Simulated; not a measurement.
CGeHF (chair-type functionalised monolayer) from LDA to hybrids

All numbers come from an electronic-structure code. No magnetic order. The prototype was imposed, so other structures may be more stable.

The cell is CGeHF as a chair-type functionalised monolayer; cell and atoms were relaxed with r2SCAN. The sheet's in-plane cell has a = 3.254 Å, b = 3.254 Å (γ = 120.0°), and its outermost atoms lie 3.38 Å apart along the normal. C is surrounded by 1 H at 1.10 Å and 3 Ge at 1.96 Å; Ge is surrounded by 1 F at 1.71 Å and 3 C at 1.96 Å; H is surrounded by 1 C at 1.10 Å; F is surrounded by 1 Ge at 1.71 Å.

```cif
data_structure
_symmetry_space_group_name_H-M 'P 1'
_symmetry_Int_Tables_number 1
_cell_length_a 3.2540
_cell_length_b 3.2540
_cell_length_c 30.3367
_cell_angle_alpha 90.000
_cell_angle_beta 90.000
_cell_angle_gamma 120.000
_cell_volume 278.19
loop_
_atom_site_label
_atom_site_type_symbol
_atom_site_fract_x
_atom_site_fract_y
_atom_site_fract_z
_atom_site_occupancy
C1 C 0.33333 0.66667 0.33951 1
Ge1 Ge 0.66667 0.33333 0.32071 1
H1 H 0.33333 0.66667 0.37572 1
F1 F 0.66667 0.33333 0.26433 1
```
The sheet repeats along a and b alone.

Relaxed lattice by functional, symmetry kept:
```
functional   k mesh  a (Å)  thickness (Å)
       PBE  12×12×1  3.291           3.41
    r2SCAN  12×12×1  3.254           3.38
    PBEsol  12×12×1  3.258           3.40
       LDA  12×12×1  3.225           3.38
     HSE06    6×6×1  3.257           3.38
```

Gaps on the r2SCAN cell, each the least over its mesh and the special points:
```
    level       k mesh  gap (eV)    kind  edges  least direct gap (eV)
      LDA      12×12×1      3.18  direct      Γ                   3.18
      PBE      12×12×1      3.11  direct      Γ                   3.11
  PBE+SOC      12×12×1      3.09  direct      Γ                   3.09
   r2SCAN      12×12×1      3.72  direct      Γ                   3.72
    HSE06        6×6×1      3.95  direct      Γ                   3.95
HSE06+SOC        6×6×1      3.92  direct      Γ                   3.92
     PBE0        6×6×1      4.58  direct      Γ                   4.58
  r2SCAN0        6×6×1      4.95  direct      Γ                   4.95
  LC-ωPBE  6×6×1 alone      7.48  direct      Γ                   7.48
```
PBE: smearing of 0.02 eV; the others have fixed occupations.
Wave cutoffs: 420 eV, 500 eV (r2SCAN, r2SCAN0).
A mesh marked alone had no extra points solved.

With HSE06 the gap is 3.95 eV and direct, at Γ. Spin-orbit coupling changes the PBE gap by -0.02 eV, to 3.09 eV. Spin-orbit coupling changes the HSE06 gap by -0.03 eV, to 3.92 eV.

r2SCAN covers 73 % of the step from PBE to HSE06, while HSE06 needs about 9 times r2SCAN's cost (on a coarser mesh). Spin-orbit coupling moves the least or the direct gap by up to 0.03 eV, so it can be left out where a tenth of an eV counts. Among these functionals the gap stays direct.

Only the levels marked +SOC include spin-orbit coupling.

The meshes of the hybrids are coarse, so their gaps aren't converged to the digits shown.

Time and hardware: 14 timed runs behind this (inputs of 4 atoms) needed 3.4 s to 4.6 min of wall time each (median 26 s), on 4 threads of Arm Neoverse V2. Among them: LDA single point, 3.4 s; r2SCAN single point, 8.3 s; PBEsol relaxation, 16 s; LC-wPBE single point, 55 s; HSE06 single point, 75 s; HSE06 relaxation, 3.1 min. Launch command: `dft run input.yaml --threads 4 --pin off --max-ram 5529MiB --backend cpu --events-out ev --progress --plain --runs-dir out`. Each time covers all that its run computed. The hosts were shared, and the program was a development build.
